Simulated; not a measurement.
## Polymorphs of ReI₄

All numbers below come from DFT PBE, scalar-relativistic, plane waves, PAW. Settings: cutoff 420 eV, Γ-centred meshes spaced at most about 0.3 Å⁻¹, and about 0.25 Å⁻¹ or finer for metals (2π included), Gaussian smearing. Spin is collinear in cells that carry moments; the others ran without spin or lost their moments.

Energies over the elements count from the elements' standard structures at the same level, with no fitted energy shifts.

Temperature and zero-point effects are left out. The comparison covers the computed candidates alone. No dispersion correction is applied, so the spacing and binding between layers, chains or molecules are poorly described (Cmmm at 42.9 Å³/atom, Cmmm at 37.8 Å³/atom, P-43m), and this can change margins and order among such cells. Spin–orbit coupling, which can matter for I and Re, is left out. In Cmmm at 37.8 Å³/atom an odd number of electrons in the primitive cell allows no gap without spin; a larger cell or a magnetic state could open one. The reference form of I is held partly by dispersion forces, which this level lacks. The magnetic state reached may not be the lowest.

Invented guesses were relaxed alike, and ends that match in structure, energy and magnetic state were merged. ΔE counts from the first row. Coordination counts I atoms around Re (those within 1.25 times the shortest such distance or 1.15 times the sum of covalent radii). The ends were matched against large subsets of the Crystallography Open Database and the Materials Project, so a missing match doesn't prove that a structure is unreported.

```json
{"#": "1", "reached from": "FeCl4 type (Cmmm)", "type and space group": "Cmmm (No. 65)", "atoms": "5", "Å³/atom": "42.9", "coordination": "Re 6", "ΔE (meV/atom)": "0", "gap on mesh (eV)": "0.00", "moments": "parallel, 1.6 μB", "in databases": "no match"}
{"#": "2", "reached from": "FeCl4 type (Cmmm)", "type and space group": "Cmmm (No. 65)", "atoms": "5", "Å³/atom": "37.8", "coordination": "Re 6", "ΔE (meV/atom)": "55", "gap on mesh (eV)": "0.00", "moments": "none", "in databases": "no match"}
{"#": "3", "reached from": "SnI4 type (P-43m)", "type and space group": "P-43m (No. 215)", "atoms": "5", "Å³/atom": "58.6", "coordination": "Re 4", "ΔE (meV/atom)": "156", "gap on mesh (eV)": "0.00", "moments": "parallel, 0.5 μB", "in databases": "no match"}
{"#": "4", "reached from": "Hg4Pt type (Im-3m)", "type and space group": "Im-3m (No. 229)", "atoms": "5", "Å³/atom": "35.4", "coordination": "Re 8", "ΔE (meV/atom)": "787", "gap on mesh (eV)": "0.00", "moments": "parallel, 2.7 μB", "in databases": "no match"}
```

The lowest: Space group Cmmm (No. 65), orthorhombic, a = 9.604 Å, b = 11.420 Å, c = 3.915 Å. Around Re lie 6 I at 2.68–2.76 Å; I on a site of symmetry 2mm has 1 Re at 2.68 Å; around I on a site of symmetry m2m lie 2 Re at 2.76 Å. Its energy over the elements is +0.10 eV/atom. The separate elements lie lower, so it is unstable against them. An observed structure of this formula, if there is one, may be missing.

```xyz
5
Lattice="4.8022 -5.7098 0.0000 4.8022 5.7098 0.0000 0.0000 0.0000 3.9154" Properties=species:S:1:pos:R:3 pbc="T T T"
Re    4.8022    0.0000    1.9577
I     7.4792    0.0000    1.9577
I     4.8022   -1.9395    0.0000
I     4.8022    1.9395    0.0000
I     2.1253    0.0000    1.9577
```

The second: Space group Cmmm (No. 65), orthorhombic, a = 9.411 Å, b = 9.918 Å, c = 4.047 Å. Around Re lie 6 I at 2.67–2.73 Å; I on a site of symmetry 2mm has 1 Re at 2.67 Å; I on a site of symmetry m2m is surrounded by 2 Re at 2.73 Å. Counting I atoms around Re, the first and the second both have Re 6. Cells relaxed within their symmetry can be saddle points.

```xyz
5
Lattice="4.7056 -4.9591 0.0000 4.7056 4.9591 0.0000 0.0000 0.0000 4.0466" Properties=species:S:1:pos:R:3 pbc="T T T"
Re    4.7056    0.0000    2.0233
I     7.3742    0.0000    2.0233
I     4.7056   -1.8278    0.0000
I     4.7056    1.8278    0.0000
I     2.0370    0.0000    2.0233
```

Some types were kept out of the candidates beforehand, so the set may lack a known form.
